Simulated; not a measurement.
Relaxed sheet of Ta₂C (a trial structure of the M2X type):

```xyz
3
Lattice="3.0668 0.0000 0.0000 -1.5334 2.6559 0.0000 0.0000 0.0000 30.0000" Properties=species:S:1:pos:R:3 pbc="T T F"
Ta    0.0000    1.7706   16.2179
Ta    1.5334    0.8853   13.7821
C     0.0000    0.0000   15.0000
```

Method: DFT PBE+D3(BJ), scalar-relativistic, plane waves, PAW. Plane waves to 420 eV, a k mesh through Γ of 15×15×1 on the computed 3-atom cell and Gaussian smearing (0.10 eV); no spin polarisation. No periodic images along c.

Atoms relax at each strain; stress is positive in compression. Unstrained: gap none (metal or semimetal), thickness 2.436 Å.

(1) Which strain in the plane gives ΔE (meV/cell) = 19.9, σxx (N/m) = -3.83, σyy (N/m) = -2.05?

Spin-orbit coupling is left out, which matters for the bands of heavy elements.

Answers

(1) Strain along x (y held) of +2 %. Stress that grows in proportion gives ΔE = ½σεA, with A = 8.15 Å² unstrained, so ε is about +2.0 %; negative stress means stretching. The gap is then none (metal or semimetal).

Timing: 4 of the runs behind this (inputs of 3 atoms) needed 91 s to 3.2 min of wall time each, on one thread of Intel Xeon at 2.5 GHz (Skylake/Cascade Lake), where recorded. Some hosts were shared with other jobs. The program was a development build.
